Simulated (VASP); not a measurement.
# PtSe₂: convergence, electron localisation function

PtSe₂, P-3m1 (no. 164), 3 atoms in the cell. LDA, electron localisation function; PAW potentials Pt, Se (LDA set). VASP 6.6.1.

Wanted: ELF at bond middles within 0.01 by Fourier interpolation.

POSCAR:
```
PtSe2
1.0
    3.7240000000      0.0000000000      0.0000000000
   -1.8620000000      3.2250786037      0.0000000000
    0.0000000000      0.0000000000      5.0620000000
Pt Se
1 2
Direct
    0.0000000000      0.0000000000      0.0000000000
    0.6666666667      0.3333333333      0.7500000000
    0.3333333333      0.6666666667      0.2500000000
```

The series start from Cutoff ENCUT (eV): 500; k mesh: 7 × 7 × 4; PREC: Accurate; SCF threshold EDIFF (eV): 1e-6. Each series keeps the choices made before it, and each single choice may use up half of a tolerance.

## Cutoff ENCUT (eV)

| Cutoff ENCUT (eV) | ELF at bond middles, largest deviation (by Fourier interpolation) | SCF iterations | Time (s) |
|---|---|---|---|
| 300 | 0.003 | 13 | 4.1 |
| 400 | 0.000 | 13 | 4.2 |
| 500 | 0.001 | 13 | 5.7 |
| 700 (reference) | 0.000 | 13 | 6.4 |

Chosen: 300, the loosest value from which every tighter one stays within half of the tolerance.

## k mesh

| k mesh | ELF at bond middles, largest deviation (by Fourier interpolation) | SCF iterations | Time (s) |
|---|---|---|---|
| 3 × 3 × 2 | 0.006 | 13 | 1.7 |
| 5 × 5 × 3 | 0.001 | 13 | 2.4 |
| 7 × 7 × 4 | 0.001 | 13 | 4.1 |
| 9 × 9 × 6 | 0.000 | 13 | 7.0 |
| 12 × 12 × 8 (reference) | 0.000 | 12 | 14 |

Chosen: 5 × 5 × 3.

## PREC

| PREC | ELF at bond middles, largest deviation (by Fourier interpolation) | SCF iterations | Time (s) |
|---|---|---|---|
| Normal | 0.002 | 13 | 1.9 |
| Accurate (reference) | 0.000 | 13 | 2.4 |

Chosen: Normal.

## SCF threshold EDIFF (eV)

| SCF threshold EDIFF (eV) | ELF at bond middles, largest deviation (by Fourier interpolation) | SCF iterations | Time (s) |
|---|---|---|---|
| 0.001 | 0.000 | 10 | 1.5 |
| 0.0001 | 0.000 | 11 | 1.7 |
| 1e-6 (reference) | 0.000 | 13 | 1.9 |

Chosen: 0.001.

## All choices together

| Input | ELF at bond middles, largest deviation (by Fourier interpolation) | Time (s) |
|---|---|---|
| program defaults, k points 0.5 per Å apart (naive) | 0.017 | 1.2 |
| chosen settings | 0.002 | 1.5 |
| reference settings throughout | 0.000 | 23 |

The tolerance is met.

Values of the reference run: ELF at bond middles: 0.547 by Fourier interpolation.

## The input

INCAR:
```
SYSTEM = PtSe2
ALGO     = Normal         ! electronic algorithm
EDIFF    = 0.001          ! SCF threshold, eV
ENCUT    = 300            ! plane-wave cutoff, eV
GGA      = CA             ! functional
ISMEAR   = 0              ! smearing method
LASPH    = .True.         ! aspherical terms in the spheres
LCHARG   = .False.        ! write CHGCAR
LELF     = .True.         ! ELF
LMAXMIX  = 4              ! l up to which the mixer works
LREAL    = .False.        ! projectors in reciprocal space
LWAVE    = .False.        ! write WAVECAR
NBANDS   = 18             ! bands
NELM     = 120            ! most SCF steps
NPAR     = 1            
PREC     = Normal         ! precision mode
SIGMA    = 0.02           ! smearing width, eV
```

KPOINTS:
```
Automatic mesh
0
Gamma
  5 5 3
  0 0 0
```

Commands:
```
cat potpaw_LDA.64/Pt/POTCAR potpaw_LDA.64/Se/POTCAR > POTCAR
mpirun -np 4 vasp_std > vasp.out
```

The chosen input took VASP 6.6.1 1.5 s on 4 cores (Intel Xeon 6975P-C (Granite Rapids)), a shared host.

## An input that fails: ELF asked in a non-collinear run

It ends without the result that was asked for.

Changes against the starting input:
```
- NBANDS = 18
+ LNONCOLLINEAR = True
+ MAGMOM = 9*0
- vasp_std
+ vasp_ncl
```
